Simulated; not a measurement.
Level of theory: DFT PBE, scalar-relativistic, plane waves, PAW. Settings: cutoff 420 eV, Γ-centred meshes spaced at most about 0.3 Å⁻¹, and about 0.25 Å⁻¹ or finer for metals (2π included), Gaussian smearing. Cells run with spin keep no moment; the others have no spin polarisation.

Temperature and zero-point effects are left out.

Problem. Order these relaxed structures of Si5C by energy, lowest first, with the energy over the lowest of them.
1. Space group P6/mmm (No. 191), hexagonal, a = 4.698 Å, c = 4.735 Å. Si on a site of symmetry mmm has 4 Si at 2.35 Å and 4 Si at 2.73 Å; Si on a site of symmetry -6m2 has 9 Si at 2.71–2.73 Å and 3 C at 2.71 Å; around C lie 6 Si at 2.71 Å (long contacts).
2. Space group F-43m (No. 216), cubic, a = 7.011 Å. Si on a site of symmetry 3m has 6 Si at 2.47–2.49 Å, 3 C at 2.91 Å and 3 Si at 2.91 Å; around Si on a site of symmetry -43m lie 12 Si at 2.91 Å and 4 C at 3.04 Å; around C lie 16 Si at 2.91–3.04 Å (long contacts).
3. Space group Pmmm (No. 47), orthorhombic, a = 3.360 Å, b = 3.499 Å, c = 7.369 Å. Si on a site of symmetry mm2 has 6 Si at 2.40–2.51 Å; Si on a second site of symmetry mm2 has 1 C at 1.86 Å and 4 Si at 2.51 Å; Si on a site of symmetry mmm has 4 C at 2.43 Å and 2 Si at 2.49 Å; C has 2 Si at 1.86 Å and 4 Si at 2.43 Å.

Solution. 3 (0 meV/atom), 1 (829 meV/atom), 2 (847 meV/atom). Counting Si atoms around C (those within 1.25 times the shortest such distance or 1.15 times the sum of covalent radii; a plus sign parts nearer from farther groups; the shortest distance is added where it is long for a bond): cell 3 has C 2; cell 1 has C 6+12 from 2.7 Å; cell 2 has C 16 from 2.9 Å. Cell 3 holds Si–Si bonds in all directions (shortest 2.40 Å); cell 1 holds Si–Si nets (shortest 2.35 Å); cell 2 holds Si–Si bonds in all directions (shortest 2.47 Å). All come from invented guesses. Shaken at random and relaxed again, cell 1 falls into a cell with space group P2_1 (No. 4), 0.97 eV/atom lower and the lowest form computed, so it is a saddle point or a shallow minimum. Even the lowest of the cells shown lies +0.55 eV/atom against the elements.

For metals, differences of a few meV/atom aren't resolved. Cells without such a test can be saddle points. Some structure types and database cells were kept out of the candidates from the start, so a known form may be missing.
